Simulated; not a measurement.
Suppose BeCd3S4 takes space group Pmn2_1 (No. 31), with Be on 2a; Cd on 4b and 2a; S on 2a, 2a and 4b. This trial cell of BeCd3S4 was written down by chemical analogy.

All numbers below come from an electronic-structure code, DFT PBE, scalar-relativistic, plane waves, PAW. Cutoff 420 eV, Γ-centred mesh, Gaussian smearing, no spin polarisation.

The zero of energy is the elements' standard structures at the same level; no fitted shifts are applied.

Q: Predict the relaxed structure.

A:

Space group Pmn2_1 (No. 31). a = 7.965 Å, b = 6.909 Å, c = 6.543 Å, α = 90.00°, β = 90.00°, γ = 90.00°
```csv
atom,site,symmetry,x,y,z
Be,2a,m..,0.0000,0.8270,0.9930
Cd,4b,1,0.7473,0.6722,0.4967
Cd,2a,m..,0.0000,0.1510,0.4930
S,2a,m..,0.0000,0.8210,0.3184
S,2a,m..,0.0000,0.1177,0.8841
S,4b,1,0.2215,0.6826,0.8865
```

Around Be lie 4 S at 2.13–2.14 Å; Cd on a site of symmetry 1 is surrounded by 4 S at 2.54–2.56 Å; around Cd on a site of symmetry m lie 4 S at 2.55–2.59 Å; S on a site of symmetry m has 1 Be at 2.13 Å and 3 Cd at 2.54–2.55 Å; 2 more sites not described. Another local minimum with the same sites may exist.

Q: Where does its energy lie, and is it a metal?

A: The formation energy is −0.736 eV/atom. The gap on the 4×4×4 mesh of the 16-atom cell is 1.66 eV. A negative formation energy is needed for stability but isn't enough: competing phases decide.

The last run used Gaussian smearing of 0.02 eV. Kohn–Sham gaps at this level usually fall short of measured ones. The reference form of S is held partly by dispersion forces, which this level lacks. A later test with randomly moved atoms came back to the same energy, though modes that don't fit the test's cell weren't probed.

Of two of the runs behind this (PBE cell relaxation; inputs of 16 atoms), the shorter took 87 s of wall time and the longer 5.2 min, on one thread of Intel Xeon Platinum 8259CL (Skylake/Cascade Lake). Launch command: `dft run input.yaml --threads 1 --pin off --max-ram 2560MiB --backend cpu --events-out ev --progress --plain --runs-dir out`. The hosts were shared, so the times are rough. The program was a development build.
